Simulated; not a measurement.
The elements of this relaxed trial crystal are hidden behind letters.

```
lattice vectors (Å)
  -1.6341    1.6341    7.8899
   1.6341   -1.6341    7.8899
   1.6341    1.6341   -7.8899
fractional positions
X 0.6711 0.6711 0.0000
X 0.3289 0.3289 0.0000
X 0.0000 0.0000 0.0000
Z 0.1738 0.1738 0.0000
Z 0.8262 0.8262 0.0000
```

Computed with DFT PBE, scalar-relativistic, plane waves, PAW. The final run on the 5-atom cell used 420 eV, a Γ-centred 14×14×14 mesh, 0.10 eV smearing and no spin polarisation.

| Item | Value |
| --- | --- |
| Space group | I4/mmm (No. 139) |
| Conventional cell | a = 3.268 Å, c = 15.780 Å |
| Volume per atom | 16.85 Å³ |
| Density | 7.28 g/cm³ |
| Formation energy | −0.67 eV/atom |
| Gap on the 14×14×14 mesh of the 5-atom cell | 0 eV (a metal) |

Energies are uncorrected and count from the elements' standard states at the same level.

Problem. X is a d-block element of period 5 and Z is a p-block element of period 2. Which elements are they?

Solution. X = Cd, Z = O, so the formula is Cd3O2. Density times volume gives a mean mass of 7.28 × 16.85/1.6605 = 73.9 u per atom, and this set has 73.8 u. Among the elements that the hints allow, noble gases aside, only these give it. Cd on a site of symmetry 4mm is surrounded by 5 O at 2.31–2.45 Å and 12 Cd at 3.27–3.55 Å; Cd on a site of symmetry 4/mmm has 2 O at 2.74 Å, 4 Cd at 3.27 Å and 8 Cd at 3.55 Å; around O lie 5 Cd at 2.31–2.45 Å and 1 Cd at 2.74 Å.

Symmetry constrained the relaxation, so the result can be a saddle point. Another cell of the same search, in R-3m, lies 98 meV/atom lower, so this cell isn't the stable form at this level.

Wall times with 5 atoms in the input, where recorded: PBE single point (2 runs), 42 to 43 s each; PBE cell relaxation (3 runs), 40 s to 2.9 min each. They ran on one thread of Arm Neoverse V2. Launch command: `dft run input.yaml --threads 1 --pin off --max-ram 2560MiB --backend cpu --events-out ev --progress --plain --runs-dir out`. Each time covers all that its run computed. The hosts were shared, so the times are rough. The program was a development build.
